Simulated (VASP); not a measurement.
# ZrO2 (Fm-3m) in VASP: further runs

Aim: see how the results for ZrO2 move with the level of theory and the settings. Levels: HSE06, r2SCAN, PBE0. Tasks: electrostatic potential.

Program: VASP 6.6.1. These are calculated values, not measurements. Logs are shortened: lines on timing, memory, paths and dates and some standing lists are left out, and cuts for length are marked.

## (1) Starting point

It takes space group Fm-3m (No. 225, cubic). Conventional cell: a = 5.116 Å, b = 5.116 Å, c = 5.116 Å, α = 90.00°, β = 90.00°, γ = 90.00°. Zr (site symmetry m-3m) has 8 O at 2.22 Å as nearest neighbours. O (site symmetry -43m) is surrounded by 4 Zr at 2.22 Å.

The cell was built by a generator and needn't be a form met in nature.

## (2) Electrostatic potential, HSE06

Input file POSCAR:

```
ZrO2                                    
1.0
   -0.0000000000      2.5580700309      2.5580700309
    2.5580700309     -0.0000000000      2.5580700309
    2.5580700309      2.5580700309     -0.0000000000
  Zr              O             
     1     2
Direct
     0.0000000000000000    0.0000000000000000    0.0000000000000000
     0.2500000000000000    0.2500000000000000    0.2500000000000000
     0.7500000000000000    0.7500000000000000    0.7500000000000000
```

Input file INCAR.step1:

```
PREC = Accurate ; ENCUT = 520
EDIFF = 1E-5 ; ISMEAR = 0
SIGMA = 0.02 ; LREAL = F
LASPH = T ; NELM = 80
ALGO = Normal ; ISIF = 2
LWAVE = T ; GGA = PE
```

Input file INCAR.step2:

```
PREC = Accurate ; ENCUT = 520
EDIFF = 1E-6 ; ISMEAR = 0
SIGMA = 0.02 ; LREAL = F
LASPH = T ; NELM = 80
ALGO = Normal ; ISIF = 2
LWAVE = F ; LCHARG = T
GGA = PE ; LHFCALC = T
HFSCREEN = 0.2 ; PRECFOCK = Fast
LVHAR = T ; ISTART = 1
```

Input file KPOINTS:

```
regular mesh
0
Gamma
  8 8 8
```

Potentials or basis: VASP PAW PBE potentials, release 64 (Zr_sv, O).

Run with:

```bash
> cat potpaw_PBE.64/Zr_sv/POTCAR potpaw_PBE.64/O/POTCAR > POTCAR
> cp INCAR.step1 INCAR
> mpirun -np 1 vasp_std > vasp.out
> cp INCAR.step2 INCAR
> mpirun -np 1 vasp_std > vasp.out
```

OUTCAR:

```text
PREC = Accurate
   ENCUT = 520
   EDIFF = 1E-6
   ISMEAR = 0
   LREAL = F
   LASPH = T
   NELM = 80
   ISIF = 2
   GGA = PE
   LHFCALC = T
   HFSCREEN = 0.2
   PRECFOCK = Fast
   ISTART = 1

 ion  position               nearest neighbor table
   1  0.000  0.000  0.000-   2 2.22   3 2.22   3 2.22   3 2.22   3 2.22   2 2.22   2 2.22   2 2.22

   2  0.250  0.250  0.250-   1 2.22   1 2.22   1 2.22   1 2.22
   3  0.750  0.750  0.750-   1 2.22   1 2.22   1 2.22   1 2.22

  LATTYP: Found a face centered cubic cell.
 ALAT       =     5.1161400618

  Lattice vectors:

 A1 = (   0.0000000000,   2.5580700309,   2.5580700309)
 A2 = (   2.5580700309,   0.0000000000,   2.5580700309)
 A3 = (   2.5580700309,   2.5580700309,   0.0000000000)

Analysis of symmetry for initial positions (statically):
=====================================================================
 Subroutine PRICEL returns:
 Original cell was already a primitive cell.

 Routine SETGRP: Setting up the symmetry group for a
 face centered cubic supercell.

 Subroutine GETGRP returns: Found 48 space group operations
 (whereof 48 operations were pure point group operations)
 out of a pool of 48 trial point group operations.

The static configuration has the point symmetry O_h .

Analysis of symmetry for dynamics (positions and initial velocities):
=====================================================================
 Subroutine PRICEL returns:
 Original cell was already a primitive cell.

 Routine SETGRP: Setting up the symmetry group for a
 face centered cubic supercell.

 Subroutine GETGRP returns: Found 48 space group operations
 (whereof 48 operations were pure point group operations)
 out of a pool of 48 trial point group operations.

The dynamic configuration has the point symmetry O_h .

 Subroutine INISYM returns: Found 48 space group operations
 (whereof 48 operations are pure point group operations),
 and found     1 'primitive' translations

----------------------------------------------------------------------------------------

                                     Primitive cell

  volume of cell :      33.4786

  direct lattice vectors                    reciprocal lattice vectors
[... 95 lines left out ...]
   ISIF   =      2    stress and relaxation
   ISYM   =      3    0-nonsym 1-usesym 2-fastsym
   POTIM  = 0.5000    time-step for ionic-motion
   TEBEG  =    0.0;   TEEND  =   0.0 temperature during run
   PSTRESS=    0.0 pullay stress
   NELECT =      24.0000    total number of electrons
   NUPDOWN=      -1.0000    fix difference up-down
   EMIN   =  10.00;   EMAX   =-10.00  energy-range for DOS
   EFERMI =   0.00;   METHOD = LEGACY
   ISMEAR =     0;   SIGMA  =   0.02  broadening in eV -4-tet -1-fermi 0-gaus
   EFERMI_NEDOS =   21; number of points for ismear=-14 and -15
   IALGO  =     38    algorithm
   IMIX   =      1    mixing-type and parameters
     AMIX     =   0.40;   BMIX     =  1.00
     AMIX_MAG =   1.60;   BMIX_MAG =  1.00
  volume/ion in A,a.u.               =      11.16        75.31
  Fermi-wavevector in a.u.,A,eV,Ry     =   1.465175  2.768779 29.208138  2.146738
  Thomas-Fermi vector in A             =   2.581063
   LORBIT       =      0    0 simple, 1 ext, 2 COOP (PROOUT), +10 PAW based schemes
   GGA     = PE    functional components
   LHFCALC =     T    Hartree Fock is set to
   PRECFOCK=fast      Normal, Fast or Accurate (Low or Medium for compatibility)
   ENCUT4O =  -1.0   cutoff for four orbital integrals eV
   NKREDX  =     1    reduce k-point grid by
   NKREDY  =     1    reduce k-point grid by
   NKREDZ  =     1    reduce k-point grid by
   AEXX    =    0.2500 exact exchange contribution
   HFSCREEN=    0.2000 screening length (either q_TF or 0.3 A-1)
   HFSCREENC=   0.2000 screening length for correlation (either q_TF or 0.3 A-1)
   ENCUTFOCK=  -1.0 apply spherical cutoff to Coloumb kernel
   IVDW    =     0    specifies the selected vdW correction
   LEPSILON=     F    determine dielectric tensor
   LRPA    =     F    only Hartree local field effects (RPA)
 non-spin polarized calculation
 Gauss-broadening in eV      SIGMA  =   0.02
  energy-cutoff  :      520.00
  volume of cell :       33.48
 maximum number of plane-waves:       934
  NGX = 16; NGY = 16; NGZ = 16

 number of electron      23.9999992 magnetization

 Free energy of the ion-electron system (eV)
  ---------------------------------------------------
  ext. energy  EPLUGINS =         0.00000000
  ---------------------------------------------------
  free energy    TOTEN  =       -34.63196172 eV

  energy without entropy =      -34.63196172  energy(sigma->0) =      -34.63196172

 E-fermi :   6.2181     XC(G=0):  -9.5770

 val. band max:        6.0497607303   @ k =   0.5000   0.5000   0.0000
 cond. band min:      10.9898945694   @ k =   0.0000   0.0000   0.0000
 fundamental gap:      4.9401338392
 Fermi energy:         6.2181364017

 k-point     1 :       0.0000    0.0000    0.0000
  band No.  band energies     occupation
      1     -44.9975      2.00000
      2     -21.3878      2.00000
      3     -21.3877      2.00000
      4     -21.3877      2.00000
      5     -13.7825      2.00000
      6     -11.1285      2.00000
[... 433 lines left out ...]
      3     -21.6969      2.00000
      4     -21.5110      2.00000
      5     -12.3543      2.00000
      6     -11.6999      2.00000
[... 8 lines left out ...]
     15      13.7533      0.00000
     16      15.0014      0.00000

 [... further k-points ...]

------------------------ aborting loop because EDIFF is reached ----------------------------------------

  FORCE on cell =-STRESS in cart. coord.  units (eV):
  Direction    XX          YY          ZZ          XY          YZ          ZX
  --------------------------------------------------------------------------------------
  -------------------------------------------------------------------------------------
  Total       -1.3341615     -1.3341615     -1.3341615      0.0000000     -0.0000000      0.0000000
  in kB      -63.8486473    -63.8486473    -63.8486473      0.0000000     -0.0000000      0.0000000
  external PRESSURE =     -63.8486473 kB  Pullay stress =       0.0000000 kB

 VOLUME and BASIS-vectors are now :
 -----------------------------------------------------------------------------
  energy-cutoff  :      520.00
  volume of cell :       33.48
      direct lattice vectors                 reciprocal lattice vectors
     0.000000000  2.558070031  2.558070031    -0.195459856  0.195459856  0.195459856
     2.558070031  0.000000000  2.558070031     0.195459856 -0.195459856  0.195459856
     2.558070031  2.558070031  0.000000000     0.195459856  0.195459856 -0.195459856

 POSITION                                       TOTAL-FORCE (eV/Angst)
 -----------------------------------------------------------------------------------
      0.00000      0.00000      0.00000        -0.000000     -0.000000     -0.000000
      1.27904      1.27904      1.27904        -0.000000     -0.000000      0.000000
      3.83711      3.83711      3.83711         0.000000      0.000000     -0.000000
 -----------------------------------------------------------------------------------
    total drift:                                0.000000      0.000000      0.000000

  FREE ENERGIE OF THE ION-ELECTRON SYSTEM (eV)
  ---------------------------------------------------
  free  energy   TOTEN  =       -34.6319617249 eV

  energy  without entropy=      -34.6319617249  energy(sigma->0) =      -34.63196172
```

OSZICAR.step1:

```text
N       E                     dE             d eps       ncg     rms          rms(c)
DAV:   1     0.193136122460E+03    0.19314E+03   -0.14672E+04   928   0.153E+03
DAV:   2    -0.270567454988E+02   -0.22019E+03   -0.21470E+03  1184   0.389E+02
DAV:   3    -0.347208017578E+02   -0.76641E+01   -0.76566E+01  1312   0.745E+01
DAV:   4    -0.349465813946E+02   -0.22578E+00   -0.22574E+00  1384   0.985E+00
DAV:   5    -0.349498122616E+02   -0.32309E-02   -0.32308E-02  1184   0.976E-01    0.235E+01
DAV:   6    -0.286473517514E+02    0.63025E+01   -0.36726E+01  1032   0.468E+01    0.936E+00
DAV:   7    -0.285952190849E+02    0.52133E-01   -0.14483E+00  1312   0.984E+00    0.586E+00
DAV:   8    -0.285658686892E+02    0.29350E-01   -0.17064E-01  1216   0.434E+00    0.459E-01
DAV:   9    -0.285669487591E+02   -0.10801E-02   -0.15362E-02  1256   0.882E-01    0.320E-01
DAV:  10    -0.285681249179E+02   -0.11762E-02   -0.52363E-03  1144   0.725E-01    0.147E-01
DAV:  11    -0.285681511680E+02   -0.26250E-04   -0.19154E-03  1184   0.360E-01    0.144E-01
DAV:  12    -0.285680805840E+02    0.70584E-04   -0.37730E-04  1064   0.155E-01    0.622E-03
DAV:  13    -0.285680822074E+02   -0.16234E-05   -0.14546E-05   768   0.294E-02
   1 F= -.28568082E+02 E0= -.28568082E+02  d E =-.412615E-19
```

Wall time 62 min (1 thread of Intel Xeon Platinum 8488C (Sapphire Rapids), shared host); peak memory 0.3 GiB.

What came out:

- Free energy: -34.6320 eV
- Pressure: -6.4 GPa
- Band gap on the k mesh: 4.94 eV, indirect (least direct gap 5.33 eV)

Caveat: the PAW data sets were made with another functional, which shifts forces and pressure a little. A k mesh can miss the band edges.

(Part 1 of 2 ends here.)
